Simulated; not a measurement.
A generator proposed this cell of Al2Ga3Sb5.

```
Al Ga Sb
1.0
    -2.03216    2.03216   14.36951
     2.03216   -2.03216   14.36951
     2.03216    2.03216  -14.36951
Al Ga Sb
2 3 5
Direct
  0.85000 0.35000 0.50000
  0.65000 0.15000 0.50000
  0.25000 0.75000 0.50000
  0.45000 0.95000 0.50000
  0.05000 0.55000 0.50000
  0.70000 0.70000 0.00000
  0.30000 0.30000 0.00000
  0.90000 0.90000 0.00000
  0.50000 0.50000 0.00000
  0.10000 0.10000 0.00000
```

The calculation used DFT PBE, scalar-relativistic, plane waves, PAW. Plane waves to 420 eV, a k mesh through Γ of 6×6×6 on the computed 10-atom cell and Gaussian smearing (0.10 eV); no spin polarisation.

The zero of energy is the elements' standard structures at the same level; no fitted shifts are applied.

Problem. What does a single point on this coarse mesh give?

Solution. The pressure is 19.0 GPa (the mean over three directions, positive in compression), the largest force is 0.06 eV/Å, and the energy is +0.14 eV/atom against the elements. The shortest distance is 2.49 Å.

Problem. Is it a good guess?

Solution. A rough one: relaxing gains about 0.30 eV/atom in 10 ionic steps and ends at −0.166 eV/atom on the finer mesh. The symmetry stays I-4m2 (No. 119). The volume per atom grows by 26.7 %, from 23.7 to 30.1 Å³. The shortest distance goes from 2.49 Å (Al–Sb and Ga–Sb) to 2.69 Å (Ga–Sb). Conventional cell: a = 4.398 Å, c = 31.085 Å. Around Al lie 4 Sb at 2.69 Å; Ga on a site of symmetry -4m2 has 4 Sb at 2.69 Å; Sb on a site of symmetry 2mm has 2 Ga at 2.69 Å and 2 Al at 2.69 Å; 3 more sites not described.

The last run used a 12×12×12 mesh for its 10-atom cell and Gaussian smearing of 0.01 eV. Spin–orbit coupling, which can matter for Sb, is left out. The relaxation can't lower the symmetry of the start, and the grade says only how near the guess is to its own end. Symmetry constrained the relaxation, so the result can be a saddle point.

Wall-clock times with 10 atoms in the input, where recorded: PBE single point, 11 s; PBE cell relaxation (2 runs), 88 s to 5.5 min each. They ran on 4 threads of Intel Xeon Platinum 8259CL (Skylake/Cascade Lake). Launch command: `dft run input.yaml --threads 4 --pin off --max-ram 8192MiB --backend cpu --events-out ev --progress --plain --runs-dir out`. The times give a sense of scale, and aren't a controlled comparison. The hosts were shared, and the program was a development build.
